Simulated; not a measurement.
GaP, GaAs, GaSb: one prototype (honeycomb monolayer), with P, As, Sb on the same site. Each was relaxed with r2SCAN in a PAW code, and the gaps are read on those cells (d direct, i indirect). The cells were built from prototypes, so some may not be known phases; spin polarisation is off.

```tsv
compound	a (Å)	gap, PBE (eV)	gap, r2SCAN (eV)	gap, HSE06 (eV)
GaP	3.869	1.69 i (K → Γ)	2.19 i (K → Γ)	2.68 i (K → Γ)
GaSb	4.326	0.92 i (K → Γ)	1.32 i (K → Γ)	1.60 i (K → Γ)
```

Task: Fill in the row for GaAs.

Result:
```csv
compound,a (Å),"gap, PBE (eV)","gap, r2SCAN (eV)","gap, HSE06 (eV)"
GaAs,3.994,1.20 i (K → Γ),1.67 i (K → Γ),2.06 i (K → Γ)
```
Ga is surrounded by 3 As at 2.36 Å; As is surrounded by 3 Ga at 2.36 Å.

Spin-orbit coupling is left out, which matters wherever the heavy atoms make up the band edges.

The meshes of the hybrids are coarse, so their gaps aren't converged to the digits shown.

Cost: 15 timed runs behind this (inputs of 2 atoms) took 5.6 to 42 s of wall time each (median 11 s), on 2 threads of AMD EPYC 7R13 (Zen 3), plus one NVIDIA H100 GPU for 9 of the runs. The hosts were shared with other jobs. The program was a development build.
